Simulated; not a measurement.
## Property card for Nb2O5

These are results of DFT PBE, scalar-relativistic, plane waves, PAW, not measurements.

Settings: cutoff 420 eV, Γ-centred mesh 6×6×8 on the computed 7-atom cell, Gaussian smearing of 0.02 eV; no spin polarisation.

The structure is relaxed at this level of theory with its symmetry kept, and needn't be the ground state of this composition.

Space group P6mm (No. 183), hexagonal, a = 6.578 Å, c = 4.003 Å. Nb is surrounded by 1 O at 1.80 Å, 3 O at 1.91 Å and 1 O at 2.20 Å; O on a site of symmetry 3m is surrounded by 1 Nb at 1.80 Å and 1 Nb at 2.20 Å; around O on a site of symmetry 2mm lie 2 Nb at 1.91 Å.

| Property | Result |
| --- | --- |
| Volume per atom | 21.43 Å³ |
| Formation energy from the elements' standard states (uncorrected) | -2.604 eV/atom |
| Kohn–Sham band gap | 2.50 eV |
| Orbital (Löwdin) character of the top 1 eV of the valence band | O 2p 96 % |
| Orbital (Löwdin) character of the lowest 1 eV of the conduction band | Nb 4d 79 %, O 2p 15 % |
| Bader charge by site (e) | Nb (2 in the cell) 2.73, O (2 in the cell) -1.06, O (3 in the cell) -1.12 |

The cell was found from a structure generator's guess, not taken from experiment. Kohn–Sham gaps at this level usually fall short of measured ones. Löwdin shares on free-atom orbitals overweight diffuse shells in the empty bands.

Wall-clock times with 7 atoms in the input, where recorded: PBE cell relaxation, 63 s; PBE single point, 3 min. They ran on one thread of Arm Neoverse V1. Launch command: `dft run input.yaml --threads 1 --pin off --max-ram 2560MiB --backend cpu --events-out ev --progress --plain --runs-dir out`. The times give a sense of scale, and aren't a controlled comparison. The hosts were shared, and the program was a development build.
